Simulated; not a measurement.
**Polymorphs of Hf3Br2**

Method: DFT PBE, scalar-relativistic, plane waves, PAW. All cells share a 420 eV cutoff and Γ-centred k meshes spaced at most about 0.3 Å⁻¹ (about 0.25 or finer for metals, 2π included). No spin polarisation.

Formation energies are uncorrected and refer to the elements' standard structures at the same level. The references include crystalline Br.

All energies are static (0 K, no zero-point motion). The comparison covers the computed candidates alone. No dispersion correction is applied, so the spacing and binding between layers, chains or molecules are poorly described (I4/mmm at 26.7 Å³/atom), and this can change margins and order among such cells. These runs have no spin–orbit coupling, which can matter for Hf. The reference form of Br is held partly by dispersion forces, which this level lacks.

Invented guesses were relaxed alike, and ends that match in structure were merged. ΔE counts from the first row. Coordination counts Br atoms around Hf (those within 1.25 times the shortest such distance or 1.15 times the sum of covalent radii, 1.27 where that leaves under three; a plus sign parts nearer from farther groups; the shortest distance is added where it exceeds 1.18 times the sum of covalent radii; a slash parts the counts of unlike sites). The ends were matched against large subsets of the Crystallography Open Database and the Materials Project, so a missing match doesn't prove that a structure is unreported.

| # | reached from | type and space group | atoms | Å³/atom | coordination | ΔE (meV/atom) | gap on mesh (eV) | in databases |
| --- | --- | --- | --- | --- | --- | --- | --- | --- |
| 1 | Nb3Au2 type (I4/mmm) | I4/mmm (No. 139) | 5 | 26.7 | Hf 2 from 3.9 Å/4 | 0 | 0.00 | no match |
| 2 | Ce2O3 type (P-3m1) | anti-La2O3 (A sesquioxide), P-3m1 (No. 164) | 5 | 23.2 | Hf 4/6 | 1062 | 0.00 | no match |
| 3 | random cell | I4/mmm (No. 139) | 5 | 25.1 | Hf 2/4+4 | 1103 | 0.00 | no match |
| 4 | Cd3P2 type (Pn-3m) | Pn-3m (No. 224) | 10 | 25.9 | Hf 4 | 1176 | 0.00 | no match |
| 5 | random cell | P4/mmm (No. 123) | 5 | 30.0 | Hf 2/8 from 3.7 Å | 1381 | 0.00 | no match |
| 6 | random cell | Pm-3m (No. 221) | 5 | 25.2 | Hf 2+4 | 1496 | 0.00 | no match |

The lowest: Space group I4/mmm (No. 139), tetragonal, a = 3.305 Å, c = 24.473 Å. Hf on a site of symmetry 4/mmm is surrounded by 12 Hf at 3.16–3.30 Å and 2 Br at 3.90 Å; around Hf on a site of symmetry 4mm lie 4 Br at 2.93 Å and 8 Hf at 3.16–3.30 Å; Br is surrounded by 4 Hf at 2.93 Å, 4 Br at 3.30 Å and 1 Hf at 3.90 Å. Its energy over the elements is −0.54 eV/atom. It lies below the elements, which doesn't yet make it stable against other compounds or structures. An observed structure of this formula, if there is one, may be missing.

Space group I4/mmm (No. 139). a = 3.305 Å, b = 3.305 Å, c = 24.473 Å, α = 90.00°, β = 90.00°, γ = 90.00°
```json
{"atom": "Hf", "site": "2a", "symmetry": "4/mmm", "x": "0.0000", "y": "0.0000", "z": "0.0000"}
{"atom": "Hf", "site": "4e", "symmetry": "4mm", "x": "0.0000", "y": "0.0000", "z": "0.4128"}
{"atom": "Br", "site": "4e", "symmetry": "4mm", "x": "0.0000", "y": "0.0000", "z": "0.1595"}
```

The second: Space group P-3m1 (No. 164), trigonal, a = 4.441 Å, c = 6.795 Å. Hf on a site of symmetry 3m is surrounded by 4 Br at 2.63–2.74 Å and 6 Hf at 3.36–3.45 Å; Hf on a site of symmetry -3m is surrounded by 6 Br at 3.10 Å and 6 Hf at 3.45 Å; around Br lie 4 Hf at 2.63–2.74 Å and 3 Hf at 3.10 Å. Counting Br atoms around Hf, the first has Hf 2 from 3.9 Å/4 and the second has Hf 4/6. Cells relaxed within their symmetry can be saddle points.

```
Hf Br
1.0
     4.44078    0.00000    0.00000
    -2.22039    3.84582    0.00000
     0.00000    0.00000    6.79510
Hf Br
3 2
Cartesian
  2.2204 1.2819 2.3126
  0.0000 2.5639 4.4825
  0.0000 0.0000 0.0000
  2.2204 1.2819 5.0549
  0.0000 2.5639 1.7402
```

Some structure types and database cells were kept out of the candidates from the start, so a known form may be missing.
